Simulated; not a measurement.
**Notes on Rb2PdI2Cl4**

```
I Cl Rb Pd
1.0
    -3.99178    3.99178    4.40558
     3.99178   -3.99178    4.40558
     3.99178    3.99178   -4.40558
I Cl Rb Pd
2 4 2 1
Direct
  0.34743 0.34743 0.00000
  0.65257 0.65257 0.00000
  0.19970 0.19970 0.39940
  0.19970 0.80030 0.00000
  0.80030 0.80030 0.60060
  0.80030 0.19970 0.00000
  0.75000 0.25000 0.50000
  0.25000 0.75000 0.50000
  0.00000 0.00000 0.00000
```

Level: PBE, no spin polarisation; 420 eV; 5×5×5 Γ-centred mesh; fermi-dirac occupations (width 0.1 eV); the program, fixed geometry.

(1) What is the formation energy?

(2) Is there a gap, and of what kind?

(3) Where is the largest force?

(4) What is the character of the valence top and the conduction bottom?

(5) Give the Bader charges.

(6) What do density and ELF say about some of the short contacts?

(7) Is the cell too large or too small?

Origin: a known structure type with other elements, at an estimated volume, so it need not be a known compound. Caveats: no spin-orbit coupling, which can shift this gap by tenths of an eV.

Answers

(1) -1.06 eV an atom against the elements' usual phases (free molecules for gases, crystals otherwise, with no correction for O₂ or N₂), so it is bound against them; other compounds may still compete. Relaxing would lower it.

(2) The gap is 1.09 eV, indirect (the least direct gap found is 1.27 eV). A semilocal functional usually gives too small a gap.

(3) The largest is on I1 (and as large on other atoms): 1.12 eV/Å, components (0.00, 0.00, -1.12). It makes 180° with the line to a nearest neighbour, I2 at 2.69 Å, pointing away from it.

(4) Within 0.7 eV of the edges, the states project mainly on I p (57 %), Cl p (24 %) and Pd d (17 %) below the gap and on I p (60 %), Cl p (19 %) and Pd d (14 %) above it.

(5) Bader charges in e: Rb +0.87, Pd +0.60, I -0.07, Cl -0.55. In the mean Rb gives up most and Cl takes most.

(6) Cl–Pd at 2.25 Å: least valence density 0.70 e/Å³ and ELF 0.35 there. I–I at 2.69 Å: least valence density 0.51 e/Å³ and ELF 0.61 there. I–Pd at 3.06 Å: least valence density 0.20 e/Å³ and ELF 0.20 there. These are pseudo-fields; inside the PAW spheres they differ from the all-electron ones.

(7) The pressure is 2.9 GPa (compression positive), so with the atoms held at these fractions the cell would first expand; the forces are large, so a full relaxation may end otherwise.

The run behind this (9 atoms in its input) took 1.8 min of wall time on one thread (processor not recorded). The program was a development build.
